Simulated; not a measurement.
Level of theory: DFT PBE, scalar-relativistic, plane waves, PAW. All cells share a 420 eV cutoff and Γ-centred k meshes spaced at most about 0.3 Å⁻¹ (about 0.25 or finer for metals, 2π included). No spin polarisation.

All energies are static (0 K, no zero-point motion).

Two forms of Sn5Ge2Se were relaxed alike.

A. Space group R-3m (No. 166), trigonal, a = 4.167 Å, c = 42.197 Å. Sn on a site of symmetry 3m has 3 Ge at 2.96 Å and 3 Se at 3.01 Å; Sn on a second site of symmetry 3m has 3 Ge at 2.80 Å and 3 Sn at 3.17 Å; Sn on a site of symmetry -3m is surrounded by 6 Sn at 3.17 Å; Ge has 6 Sn at 2.80–2.96 Å; Se has 6 Sn at 3.01 Å.

B. Space group I4/mcm (No. 140), tetragonal, a = 8.209 Å, c = 11.989 Å. Sn on a site of symmetry 4/m has 2 Se at 3.00 Å, 4 Ge at 3.13 Å and 8 Sn at 3.61 Å; Sn on a site of symmetry m has 3 Ge at 2.96–3.02 Å, 2 Se at 3.36 Å and 7 Sn at 3.40–3.61 Å; Ge is surrounded by 8 Sn at 2.96–3.13 Å and 1 Ge at 3.47 Å; around Se lie 2 Sn at 3.00 Å and 8 Sn at 3.36 Å.

Question: Which would you expect to be lower, and how large is the difference?

Answer: A is lower, by 40 meV/atom. A has space group R-3m (No. 166), 26.4 Å³/atom and no gap on its mesh; B has space group I4/mcm (No. 140), 25.2 Å³/atom and no gap. Counting Ge or Se atoms around Sn (for each partner element, those within 1.25 times its shortest distance or 1.15 times the sum of covalent radii, where it is the nearest in units of that sum or under 1.3; the shortest distance is added where it exceeds 1.18 times the sum of covalent radii; a slash parts the counts of unlike sites), A has Sn 3/6/6 from 4.2 Å and B has Sn 5/6. The lower one is the more open, so pressure narrows the difference. Both come from invented guesses.

The zero gap of R-3m, I4/mcm may come from the functional, which often closes small gaps. Cells relaxed within their symmetry can be saddle points.
